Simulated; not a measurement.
All numbers below come from DFT PBE, scalar-relativistic, plane waves, PAW. Settings: cutoff 420 eV, Γ-centred meshes spaced at most about 0.3 Å⁻¹, and about 0.25 Å⁻¹ or finer for metals (2π included), Gaussian smearing. No spin polarisation.

All energies are static (0 K, no zero-point motion).

Compare these two cells of BeSe5, each relaxed at this level.

A.

```
Be Se
1.0
     3.46452    2.00024    3.05707
    -3.46452    2.00024    3.05707
     0.00000   -4.00049    3.05707
Be Se
1 5
Cartesian
  0.0000 0.0000 4.5856
  0.0000 2.0002 3.0571
  0.0000 0.0000 1.3925
  -1.7323 -1.0001 3.0571
  1.7323 -1.0001 3.0571
  0.0000 0.0000 7.7787
```

B.

```
Be Se
1.0
     3.23771    0.00000    0.00000
     0.00000    3.23771    0.00000
     0.00000    0.00000   11.33023
Be Se
1 5
Cartesian
  1.6189 1.6189 0.0000
  1.6189 1.6189 3.8921
  1.6189 1.6189 7.4382
  0.0000 0.0000 1.2471
  0.0000 0.0000 10.0831
  0.0000 0.0000 5.6651
```

Question: Which form is favoured at zero pressure, and by what margin per atom?

Answer: A is lower, by 283 meV/atom. A has space group R-3m (No. 166), 21.2 Å³/atom and no gap on its mesh; B has space group P4/mmm (No. 123), 19.8 Å³/atom and no gap. Counting Se atoms around Be (those within 1.25 times the shortest such distance or 1.15 times the sum of covalent radii, 1.27 where that leaves under three; the shortest distance is added where it exceeds 1.18 times the sum of covalent radii), A has Be 6 and B has Be 8 from 2.6 Å. A holds Se–Se nets (shortest 2.60 Å); B holds Se–Se pairs (shortest 2.49 Å). Even the lower one lies +0.18 eV/atom against the reference forms of the elements (uncorrected), so neither is stable at this level. In A, Be is surrounded by 6 Se at 2.52 Å and 2 Se at 3.19 Å; Se on a site of symmetry 2/m is surrounded by 2 Be at 2.52 Å and 2 Se at 2.60 Å; Se on a site of symmetry 3m has 3 Se at 2.60 Å, 1 Se at 2.79 Å and 1 Be at 3.19 Å. In B, around Be lie 8 Se at 2.61 Å; Se on a site of symmetry 4mm is surrounded by 4 Se at 2.90 Å and 4 Se at 3.24 Å; Se on a second site of symmetry 4mm is surrounded by 1 Se at 2.49 Å and 4 Be at 2.61 Å; 1 more site not described. Both come from invented guesses.

Weakly bound directions are ill-defined at this level, which has no dispersion term (P4/mmm), and this can change margins and order among such cells. Cells relaxed within their symmetry can be saddle points.
